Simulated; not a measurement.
The cell is SnFBr (Janus 2H monolayer); cell and atoms were relaxed with r2SCAN. In-plane lattice: a = 3.874 Å, b = 3.874 Å, γ = 120.0°; thickness between the outer nuclei 3.04 Å. Sn is surrounded by 3 F at 2.47 Å and 3 Br at 2.99 Å; F is surrounded by 3 Sn at 2.47 Å and 1 Br at 3.04 Å; Br is surrounded by 3 Sn at 2.99 Å and 1 F at 3.04 Å.

```xyz
3
Lattice="3.8742 0.0000 0.0000 -1.9371 3.3552 0.0000 0.0000 0.0000 29.4763" Properties=species:S:1:pos:R:3 pbc="T T F"
Sn    0.0000    2.2368    9.3103
F     1.9371    1.1184   10.3630
Br    1.9371    1.1184    7.3267
```
Two periodic directions, a and b.

3 runs of the program on this cell differ in the functional (and in the settings that go with it). Levels are in eV from each run's valence top; v1 is the last filled band, c1 the first empty one.

Run A, mean stress -0.2 N/m (compression positive):

| point | v4 | v3 | v2 | v1 | c1 | c2 |
| --- | --- | --- | --- | --- | --- | --- |
| Γ | -3.33 | -0.91 | -0.60 | -0.60 | 5.12 | 7.57 |
| M | -3.92 | -1.90 | -1.27 | -0.31 | 4.29 | 6.42 |
| K | -3.70 | -2.55 | -1.56 | 0.00 | 4.66 | 6.80 |

Run B, mean stress +0.8 N/m (compression positive):

| point | v4 | v3 | v2 | v1 | c1 | c2 |
| --- | --- | --- | --- | --- | --- | --- |
| Γ | -2.35 | -0.85 | -0.41 | -0.41 | 3.23 | 5.53 |
| M | -3.21 | -1.44 | -1.00 | -0.27 | 2.63 | 4.50 |
| K | -3.03 | -2.13 | -1.15 | 0.00 | 2.99 | 4.79 |

Run C, mean stress 0.0 N/m (compression positive):

| point | v4 | v3 | v2 | v1 | c1 | c2 |
| --- | --- | --- | --- | --- | --- | --- |
| Γ | -2.58 | -0.90 | -0.54 | -0.54 | 3.62 | 5.86 |
| M | -3.40 | -1.60 | -1.15 | -0.28 | 2.86 | 4.83 |
| K | -3.21 | -2.29 | -1.32 | 0.00 | 3.19 | 5.17 |

Question: Match the runs to PBE, r2SCAN, r2SCAN0.

Answer: A is r2SCAN0, B is PBE, C is r2SCAN. In order of the gap: PBE 2.63, r2SCAN 2.86, r2SCAN0 4.29 eV.

Values at 0 K without nuclear motion; spin polarisation is off, and the phase may be a hypothetical one.

Spin-orbit coupling is left out, which matters wherever the heavy atoms make up the band edges.

The program warns that its thresholds are loose for a hybrid's stress.

The meshes of the hybrids are coarse, so their gaps aren't converged to the digits shown.

For some runs the program warns that the potential is rough where the density is thin, which bears on empty states near the vacuum.

Wall-clock times with 3 atoms in the input: PBE band structure, 7.5 s; r2SCAN single point, 14 s; PBE relaxation, 53 s; r2SCAN relaxation, 59 s; r2SCAN0 single point, 5.4 min. They ran on 4 threads of Arm Neoverse V1. Launch command: `dft run input.yaml --threads 4 --pin off --max-ram 5529MiB --backend cpu --events-out ev --progress --plain --runs-dir out`. Each time covers all that its run computed. The hosts were shared, and the program was a development build.
